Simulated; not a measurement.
Theory: DFT PBE, scalar-relativistic, plane waves, PAW. All cells share a 420 eV cutoff and Γ-centred k meshes spaced about 0.3 Å⁻¹ or finer (0.25 for metals, 2π included). No spin polarisation.

Relaxed forms of MgCd4S3:

Cell 1.

```
CELL_PARAMETERS angstrom
4.06616 0.00000 0.00000
-2.03308 3.52140 0.00000
0.00000 0.00000 14.43818
ATOMIC_POSITIONS crystal
Mg 0.33333 0.66667 0.26560
Cd 0.00000 0.00000 0.03124
Cd 0.66667 0.33333 0.50285
Cd 0.00000 0.00000 0.75329
Cd 0.33333 0.66667 0.90347
S 0.00000 0.00000 0.21011
S 0.33333 0.66667 0.43517
S 0.66667 0.33333 0.67926
```

Cell 2.

```
CELL_PARAMETERS angstrom
3.84498 0.00000 0.00000
-1.92249 3.32985 0.00000
0.00000 0.00000 14.69146
ATOMIC_POSITIONS crystal
Mg 0.00000 0.00000 0.00000
Cd 0.66667 0.33333 0.39191
Cd 0.33333 0.66667 0.60809
Cd 0.66667 0.33333 0.20838
Cd 0.33333 0.66667 0.79162
S 0.00000 0.00000 0.50000
S 0.33333 0.66667 0.09921
S 0.66667 0.33333 0.90079
```

Q: Order them by Kohn–Sham gap, widest first, and say which is lowest in energy.

A: Gaps on the mesh: 0.89 eV for cell 2, none for cell 1. Lowest in energy is cell 2; cell 1 lies 24 meV/atom higher. The lowest form also has the widest gap. Counting S atoms around Cd and Mg (those within 1.25 times the shortest such distance or 1.15 times the sum of covalent radii; the shortest distance is added where it is long for a bond; a slash parts the counts of unlike sites): cell 1 (P3m1, 25.8 Å³/atom) has Mg 4, Cd 1/3/3 from 4.0 Å/4; cell 2 (P-3m1, 23.5 Å³/atom) has Mg 6, Cd 3.

Gaps are read on each cell's k mesh and can be smaller between its points; Kohn–Sham gaps at this level usually fall short of measured ones, and a small gap can close altogether. The zero gap of P3m1 may come from the functional, which often closes small gaps, or the cell may be a true semimetal. With atoms moved at random, cell 2 came back. Cell 1 had no clear such test and can be a saddle point. Some structure types and database cells were kept out of the candidates from the start, so a known form may be missing.

Wall times, where recorded: PBE cell relaxation (2 runs, 8 atoms), 93 s to 11 min each on one thread; PBE phonon run, 31 min on 3 threads. They ran on Intel Xeon Platinum 8259CL (Skylake/Cascade Lake). Launch command of the longest: `dft run input.yaml --threads 3 --pin off --max-ram 7680MiB --backend cpu --events-out ev --progress --plain --runs-dir out`. This isn't a like-for-like benchmark. The hosts were shared, and the program was a development build.
